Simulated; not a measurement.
A simulated pattern of a form of BeZn3Se4. Kinematic powder pattern with Cu Kα radiation (1.5418 Å), neutral-atom form factors and the Lorentz–polarisation factor, no thermal motion; peaks from 8° to 90° over 1 % of the strongest.

```
2θ (°)  d (Å)  I (%)
 17.73  5.001    2.9
 22.47  3.956    2.1
 27.64  3.227    100
 28.83  3.097    4.5
 31.99  2.798    1.9
 35.91  2.501    2.9
 36.81  2.442    6.4
 39.54  2.279    2.0
 43.60  2.076    1.9
 43.68  2.072    1.7
 45.87  1.978     23
 45.95  1.975     46
 49.55  1.839    2.6
 54.40  1.687     27
 54.54  1.683     14
 65.14  1.432    2.1
 66.89  1.399    6.7
 67.13  1.394    3.4
 73.84  1.283    5.1
 73.95  1.282     10
 74.42  1.275    1.4
 74.48  1.274    1.8
 84.96  1.141     13
 85.13  1.140    6.8
 87.64  1.113    1.3
```

The cell is a computed one, relaxed with DFT PBE, scalar-relativistic, plane waves, PAW, from a structure search; it needn't be the ground state.

Q: Give the space group, the cell and the sites.

A: Space group I-42m (No. 121), tetragonal, a = 5.595 Å, c = 11.155 Å. Be has 4 Se at 2.26 Å; Zn on a site of symmetry -4 has 4 Se at 2.47 Å; Zn on a site of symmetry -42m has 4 Se at 2.49 Å; Se has 1 Be at 2.26 Å and 3 Zn at 2.47–2.49 Å.

```cif
data_structure
_symmetry_space_group_name_H-M 'I-42m'
_symmetry_Int_Tables_number 121
_cell_length_a 5.5952
_cell_length_b 5.5952
_cell_length_c 11.1549
_cell_angle_alpha 90.000
_cell_angle_beta 90.000
_cell_angle_gamma 90.000
_cell_volume 349.22
loop_
_atom_site_label
_atom_site_type_symbol
_atom_site_symmetry_multiplicity
_atom_site_Wyckoff_symbol
_atom_site_fract_x
_atom_site_fract_y
_atom_site_fract_z
_atom_site_occupancy
Be1 Be 2 a 0.00000 0.00000 0.00000 1
Zn1 Zn 4 d 0.50000 0.00000 0.25000 1
Zn2 Zn 2 b 0.50000 0.50000 0.00000 1
Se1 Se 8 i 0.76713 0.23287 0.11796 1
```

This is the computed cell; others can give like lines, and the light atoms scatter too little for the pattern to fix their sites.

One of the runs behind this, the PBE cell relaxation (8 atoms in its input), needed 4.1 min of wall time on one thread of Intel Xeon at 2.7 GHz, with a peak memory of 0.78 GiB. Launch command: `dft run input.yaml --threads 1 --pin off --max-ram 2560MiB --backend cpu --events-out ev --progress --plain --runs-dir out`. The host was shared with other jobs. The program was a development build.
